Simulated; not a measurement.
A trial structure of Sc2AlN2 was built thus: random cell by space group and Wyckoff sites (P3m1, No. 156). The dimensions are guesses.

```cif
data_structure
_symmetry_space_group_name_H-M 'P 1'
_symmetry_Int_Tables_number 1
_cell_length_a 3.9753
_cell_length_b 3.9753
_cell_length_c 6.2438
_cell_angle_alpha 90.000
_cell_angle_beta 90.000
_cell_angle_gamma 120.000
_cell_volume 85.45
loop_
_atom_site_label
_atom_site_type_symbol
_atom_site_fract_x
_atom_site_fract_y
_atom_site_fract_z
_atom_site_occupancy
Sc1 Sc 0.33333 0.66667 0.50661 1
Sc2 Sc 0.00000 0.00000 0.15528 1
Al1 Al 0.33333 0.66667 0.17751 1
N1 N 0.00000 0.00000 0.47338 1
N2 N 0.66667 0.33333 0.71975 1
```

These are results of DFT PBE, scalar-relativistic, plane waves, PAW, not measurements. Cutoff 420 eV, Gaussian smearing, Γ-centred meshes. Cell and atoms relax first on a coarse mesh, the cell is then made exact in the group found at 0.06 to 0.08 Å, and last on a converged mesh; the steps can't lower the symmetry of their start. No spin polarisation.

A guess keeps its type if space group and coordination stay and the shape of the cell changes little (axis ratios within about 15 %, angles within 6°); the volume may change.

Question: Will the relaxed cell still be of the starting type?

Answer: It doesn't keep its type. The symmetry stays P3m1 (No. 156). The volume per atom shrinks by 25.4 %, from 17.1 to 12.7 Å³. The shortest distance goes from 1.99 Å (Sc–N) to 2.06 Å (Al–N). The ratio c/a of the conventional cell changes by a factor of 1.55. Counting neighbours within 15 % of an atom's shortest distance, the start has Al 4, N 1/6, Sc 1/4 and the end Al 3, N 3/6, Sc 3/6. In detail, at the end around Sc on its first site lie 3 N at 2.19 Å, 3 N at 2.41 Å, 1 Al at 2.62 Å and 9 Sc at 3.09–3.12 Å; Al has 3 N at 2.06 Å, 1 Sc at 2.62 Å and 3 Sc at 3.04 Å; N on its first site has 3 Al at 2.06 Å and 3 Sc at 2.41 Å; 2 more sites not described.

```cif
data_structure
_symmetry_space_group_name_H-M 'P3m1'
_symmetry_Int_Tables_number 156
_cell_length_a 3.1156
_cell_length_b 3.1156
_cell_length_c 7.5787
_cell_angle_alpha 90.000
_cell_angle_beta 90.000
_cell_angle_gamma 120.000
_cell_volume 63.71
loop_
_atom_site_label
_atom_site_type_symbol
_atom_site_symmetry_multiplicity
_atom_site_Wyckoff_symbol
_atom_site_fract_x
_atom_site_fract_y
_atom_site_fract_z
_atom_site_occupancy
Sc1 Sc 1 b 0.33333 0.66667 0.61872 1
Sc2 Sc 1 a 0.00000 0.00000 0.95042 1
Al1 Al 1 b 0.33333 0.66667 0.27358 1
N1 N 1 a 0.00000 0.00000 0.40666 1
N2 N 1 c 0.66667 0.33333 0.78315 1
```

The last run used a 12×12×4 mesh (in the run's order of axes) for its 5-atom cell and Gaussian smearing of 0.10 eV. Symmetry constrained the relaxation, so the result can be a saddle point. Another cell of the same search, in I4/mmm, lies 129 meV/atom lower, so this cell isn't the stable form at this level.

In counts of neighbours, a slash parts the counts of unlike sites.

Time and hardware: 6 of the runs behind this (inputs of 5 atoms; 1 unconverged or failed) lasted 10 s to 1.7 min of wall time each (median 37 s), on one thread of Intel Xeon at 2.7 GHz. For example: PBE single point (2 runs), 10 to 11 s each; PBE cell relaxation (3 runs), 15 s to 1.7 min each. Launch command: `dft run input.yaml --threads 1 --pin off --max-ram 2560MiB --backend cpu --events-out ev --progress --plain --runs-dir out`. This isn't a like-for-like benchmark. The hosts were shared, and the program was a development build.
